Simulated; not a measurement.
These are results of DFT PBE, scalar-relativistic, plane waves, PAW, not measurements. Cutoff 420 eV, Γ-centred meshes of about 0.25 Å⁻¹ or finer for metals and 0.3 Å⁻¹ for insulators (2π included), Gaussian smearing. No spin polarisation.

This relaxed Ca₃Zn₃Pd₂ cell comes from a structure search over trial cells.

```
Ca Zn Pd
1.0
     3.74594    2.16272    3.95547
    -3.74594    2.16272    3.95547
     0.00000   -4.32544    3.95547
Ca Zn Pd
3 3 2
Direct
  0.32730 0.00000 0.67270
  0.67270 0.32730 0.00000
  0.00000 0.67270 0.32730
  0.17396 0.50000 0.82604
  0.82604 0.17396 0.50000
  0.50000 0.82604 0.17396
  0.83682 0.83682 0.83682
  0.16318 0.16318 0.16318
```

Problem. Does it survive phonon and random-displacement tests?

Solution. As far as tested, yes. The phonons at Γ show no imaginary mode. (Phonon run: 6×6×6 k mesh, Gaussian smearing of 0.10 eV.) After random moves of the atoms it relaxes back. Other q points weren't tested. The optical modes at Γ run from 45 to 208 cm⁻¹. Around Ca lie 4 Pd at 3.12–3.23 Å and 6 Zn at 3.15–3.21 Å; Zn has 2 Pd at 2.53 Å and 6 Ca at 3.15–3.21 Å; Pd is surrounded by 3 Zn at 2.53 Å and 6 Ca at 3.12–3.23 Å.

Phonons of metals hang on the k mesh and the smearing.

Wall-clock times, where recorded: PBE cell relaxation (8 atoms), 8.4 min on one thread; PBE phonon run, 14 min on 3 threads. They ran on Arm Neoverse N1. This isn't a like-for-like benchmark. The hosts were shared, so the times are rough. The program was a development build.
